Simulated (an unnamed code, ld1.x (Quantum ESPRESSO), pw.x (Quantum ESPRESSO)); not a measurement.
From atom to crystal: PAW potential for hydrogen (H)

```json
{
  "Element": "H",
  "Generator": "ld1.x (Quantum ESPRESSO) 7.5",
  "Type": "PAW",
  "Functional": "PBE",
  "Relativity": "scalar-relativistic",
  "Frozen core": "none",
  "Valence charge": "1",
  "Reference configuration": "1s1",
  "Partial waves": "1s (bound): rcut 1.20, rcutus 1.60 bohr; 1s channel at 1.4 Ry: rcut 1.20, rcutus 1.60 bohr; 2p channel at -0.2 Ry: rcut 1.05, rcutus 1.40 bohr",
  "Local potential": "all-electron potential smoothed inside 1.35 bohr (lloc = -2)",
  "Core correction": "none",
  "Augmentation charge": "PSQ, inside the norm-conserving radii"
}
```

Atomic tests: cutoffs needed: 10 Ry and 15 Ry (the cutoffs (Ry, on a coarse ladder) from which the occupation-weighted sum of valence levels, in a spherical-Bessel basis at the reference potential, stays within 10 and 1 mRy of its value at 400 Ry); ghost test: no extra level below or beside the all-electron valence levels (s, p, d, f tested) (spherical-Bessel basis up to 400 Ry, 20 bohr box); lowest eigenvalue of the overlap operator: 0.95 (s channel).

Crystal test: fcc H in pw.x 7.5, no spin, 18³ k-points, Fermi–Dirac smearing 0.01 Ry, cutoffs 40/380 Ry. The reference is all-electron LAPW (unnamed code) with the same functional, mesh and smearing; V0 and B0 come from Birch–Murnaghan fits to the pressures at five volumes. Errors are pseudo minus all-electron; Δ is the rms difference of the E(V) curves that follow from these fits, minima aligned, over ±6 % about the mean V0. Mesh and smearing are coarse, so the numbers serve the comparison and aren't converged zero-temperature values; the lattice is a test structure that the element need not adopt.

```tsv
V (Å³/atom)	P all-electron (GPa)	P pseudo (GPa)
2.826	5.78	6.58
2.901	2.63	3.36
2.975	-0.20	0.47
3.049	-2.74	-2.12
3.124	-5.03	-4.46
```

All-electron: a0 = 2.282 Å (V0 = 2.97 Å³/atom), B0 = 107.9 GPa.

Pseudopotential: mean pressure error (GPa): +0.68; a0 (Å): 2.286; a0 error (%): +0.21; B0 error (%): -0.0; Δ (meV/atom): 0.4. The largest radius (1.60 bohr) exceeds half the bond length (1.53 bohr), so the spheres overlap, which is one possible source of error among others.

Problem. At the middle volume, how do free energy and pressure move when the wave cutoff is lowered (ecutrho held at 380 Ry)?

Solution.

```
cutoff (Ry)  shift of F (meV/atom)  shift of P (GPa)
         18                   +4.2             -0.44
         24                   +1.8             -0.13
         32                   +0.8             -0.11
```

Input at the middle volume:

```
&control
  calculation='scf', prefix='x', pseudo_dir='./', outdir='./tmp', tstress=.true., disk_io='low'
/
&system
  ibrav=0, nat=1, ntyp=1, ecutwfc=40, ecutrho=380, nbnd=7,
  occupations='smearing', smearing='fd', degauss=0.01
/
&electrons
  conv_thr=1e-09, mixing_beta=0.4, electron_maxstep=70
/
ATOMIC_SPECIES
H 1.0 H.UPF
CELL_PARAMETERS angstrom
  0.00000000 1.14152561 1.14152561
  1.14152561 0.00000000 1.14152561
  1.14152561 1.14152561 0.00000000
ATOMIC_POSITIONS crystal
H 0.0000 0.0000 0.0000
K_POINTS automatic
18 18 18 0 0 0
```

```bash
pw.x < H.scf.in > H.scf.out
```

Lines of the output:

```
Message from routine setup:
     using ibrav=0 with symmetry is DISCOURAGED, use correct ibrav instead
     lattice parameter (alat)  =       3.0507  a.u.
     unit-cell volume          =      20.0763 (a.u.)^3
     number of electrons       =         1.00
     number of Kohn-Sham states=            7
     kinetic-energy cutoff     =      40.0000  Ry
     charge density cutoff     =     380.0000  Ry
     scf convergence threshold =      1.0E-09
     Exchange-correlation= SLA  PW   PBX  PBC
     number of k points=   195  Fermi-Dirac smearing, width (Ry)=  0.0100
     iteration #  1     ecut=    40.00 Ry     beta= 0.40
     total energy              =      -1.07556795 Ry
     estimated scf accuracy    <       0.00000814 Ry
     iteration #  2     ecut=    40.00 Ry     beta= 0.40
     total energy              =      -1.07552141 Ry
     estimated scf accuracy    <       0.00000310 Ry
     iteration #  3     ecut=    40.00 Ry     beta= 0.40
     total energy              =      -1.07552150 Ry
     estimated scf accuracy    <          2.4E-09 Ry
     iteration #  4     ecut=    40.00 Ry     beta= 0.40
     the Fermi energy is     3.8215 ev
!    total energy              =      -1.07552147 Ry
     estimated scf accuracy    <          8.0E-10 Ry
     smearing contrib. (-TS)   =      -0.00045536 Ry
     The total energy is F=E-TS. E is the sum of the following terms:
     one-electron contribution =       0.63498016 Ry
     hartree contribution      =       0.01696820 Ry
     xc contribution           =      -0.66412754 Ry
     ewald contribution        =      -1.06270263 Ry
     one-center paw contrib.   =      -0.00018430 Ry
     convergence has been achieved in   4 iterations
          total   stress  (Ry/bohr**3)                   (kbar)     P=        4.73
```

The run at the middle volume (195 k-points, 4 iterations) took about 1.5 s on one core of a shared host (Neoverse-V1, 32 threads, 247 GiB, load 17).
